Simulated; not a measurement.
## An added F started as a split pair with a F atom in rocksalt LiF, 65 atoms, charge +1

All numbers come from an electronic-structure code (PAW, plane waves, no spin–orbit coupling) at the single k point (¼, ¼, ¼) without its symmetry partners. The atoms were relaxed with PBEsol in a fixed cell; other functionals are single points on those atoms unless said otherwise. The valence top and gap of the host come from its small cell on a dense mesh, with the band extrema sought between the mesh points, lined up by the mean potential, PBEsol gap 9.05 eV, HSE06 gap 11.54 eV, r²SCAN gap 10.20 eV. The charge correction uses an assumed dielectric constant of 9.0.

Cell: a = 8.015 Å, b = 8.015 Å, c = 8.015 Å, α = 90.00°, β = 90.00°, γ = 90.00°.

Nearest atoms after relaxation, from the placed atom (for vacancies from the middle of the vacant sites): F at 1.62 Å, Li at 1.82 Å, Li at 1.83 Å, F at 2.00 Å, Li at 2.28 Å, Li at 2.30 Å, F at 2.56 Å, F at 2.56 Å.

Chemical potentials μ are those of reference phases of the elements at zero temperature by the same functional (the usual solids, diamond for C, grey Sn, and the molecules H2, N2, O2, F2, Cl2, Br2 and S8).

```tsv
functional	E(defect) − E(host) − Σ nμ + q·E_VBM (eV)	monopole (eV)	alignment (eV)	formation energy at E_F = VBM (eV)	moment (μB)	wall time, shared host
PBEsol	1.09	0.28	0.01	1.38	0 (no spin)	9.6 s on NVIDIA H100 (relaxation)
HSE06	0.77	0.28	0.04	1.09	0 (no spin)	17 s on NVIDIA H100
r²SCAN	1.10	0.28	0.02	1.40	0 (no spin)	5.1 s on NVIDIA H100
```

How does the monopole term follow by hand for this cubic cell?

q²·α·e²/(4πε₀)/(2εL) with the Madelung constant α = 2.837 and e²/4πε₀ = 14.40 eV·Å: 1 × 2.837 × 14.40 / (2 × 9.0 × 8.015) = 0.28 eV.

HSE06 one-electron levels near the gap (the ten most localised at most), from the host's valence top, not corrected for the charge's images:

```
level (eV)  spin  filling  atoms sharing it  element of the atom with most weight
     -0.15  both     2.00              23.3                                spread
     -0.13  both     2.00              22.3                                spread
     -0.06  both     2.00              20.0                                spread
     -0.06  both     2.00              24.9                                spread
     -0.03  both     2.00              22.8                                spread
      0.00  both     2.00              20.5                                spread
      0.06  both     2.00              19.0                                     F
      0.07  both     2.00              24.5                                spread
      0.12  both     2.00              25.5                                spread
      2.69  both     0.00               3.3                                     F
```

r²SCAN one-electron levels near the gap (the ten most localised at most), from the host's valence top, not corrected for the charge's images:

```
level (eV)  spin  filling  atoms sharing it  element of the atom with most weight
     -0.11  both     2.00              23.0                                spread
     -0.10  both     2.00              24.0                                spread
     -0.05  both     2.00              15.1                                     F
     -0.03  both     2.00              20.4                                spread
      0.03  both     2.00              19.8                                spread
      0.07  both     2.00              20.5                                spread
      0.08  both     2.00              25.9                                spread
      0.14  both     2.00              25.9                                spread
      0.17  both     2.00              26.9                                spread
      1.37  both     0.00               3.5                                     F
```

All elements are taken at their own reference at once; growth conditions shift these energies, within the limits that competing phases set.

One k point and a cell of this size can leave errors of several tenths of an eV in such numbers.
